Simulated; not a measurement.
All numbers below come from DFT PBE, scalar-relativistic, plane waves, PAW. All cells share a 420 eV cutoff and Γ-centred k meshes spaced at most about 0.3 Å⁻¹ (about 0.25 or finer for metals, 2π included). No spin polarisation.

All energies are static (0 K, no zero-point motion).

Problem. Order these relaxed structures of Ga₃Te₂O by energy, lowest first, with the energy over the lowest of them.
A. Space group P6/mmm (No. 191), hexagonal, a = 6.915 Å, c = 4.192 Å. Ga is surrounded by 4 Te at 2.89 Å, 4 Ga at 3.46 Å and 4 O at 4.04 Å; around Te lie 6 Ga at 2.89 Å, 5 Te at 3.99–4.19 Å and 3 O at 3.99 Å; around O lie 6 Te at 3.99 Å, 12 Ga at 4.04 Å and 2 O at 4.19 Å (long against covalent radii, as for large ions).
B. Space group Pmmm (No. 47), orthorhombic, a = 4.728 Å, b = 5.705 Å, c = 5.727 Å. Ga on a site of symmetry 2mm has 2 Ga at 2.36–2.37 Å, 4 Te at 3.09–3.10 Å and 2 O at 3.10 Å; Ga on a site of symmetry mmm is surrounded by 4 Te at 2.85–2.86 Å; around Te on its first site lie 2 O at 2.36 Å, 2 Ga at 2.85 Å and 4 Ga at 3.10 Å; O is surrounded by 2 Te at 2.36 Å and 4 Ga at 3.10 Å; 1 more site not described.
C. Space group P-6m2 (No. 187), hexagonal, a = 4.184 Å, c = 8.221 Å. Ga on its first site is surrounded by 3 Ga at 2.42 Å and 6 Te at 3.20 Å; Ga on its second site has 3 O at 2.42 Å and 6 Te at 3.14 Å; Te has 3 O at 3.14 Å and 9 Ga at 3.14–3.20 Å; O has 3 Ga at 2.42 Å and 6 Te at 3.14 Å; 1 more site not described.
D. Space group P4/mmm (No. 123), tetragonal, a = 3.231 Å, c = 11.201 Å. Ga on a site of symmetry 4mm is surrounded by 4 Ga at 2.95 Å, 4 Te at 3.16 Å, 4 Ga at 3.23 Å, 1 Ga at 3.72 Å and 1 O at 3.74 Å; around Ga on a site of symmetry 4/mmm lie 8 Ga at 2.95 Å and 4 Ga at 3.23 Å; around Te lie 4 O at 2.77 Å, 5 Te at 3.13–3.23 Å and 4 Ga at 3.16 Å; O is surrounded by 8 Te at 2.77 Å, 4 O at 3.23 Å and 2 Ga at 3.74 Å.

Solution. B (0 meV/atom), C (79 meV/atom), D (146 meV/atom), A (488 meV/atom). All come from invented guesses. The lowest form computed isn't among them: it has space group R-3m (No. 166), 21.7 Å³/atom and lies 110 meV/atom below the best shown. Even the lowest of the cells shown lies +0.05 eV/atom against the elements.

These runs have no spin–orbit coupling, which can matter for Te. In Pmmm, P-6m2, P4/mmm, P6/mmm an odd number of electrons in the primitive cell allows no gap without spin; a larger cell or a magnetic state could open one. O stands nearly free of neighbours here, and without spin polarisation the energy of such atoms comes out too high. Cells relaxed within their symmetry can be saddle points. Some types were kept out of the candidates beforehand, so the set may lack a known form.
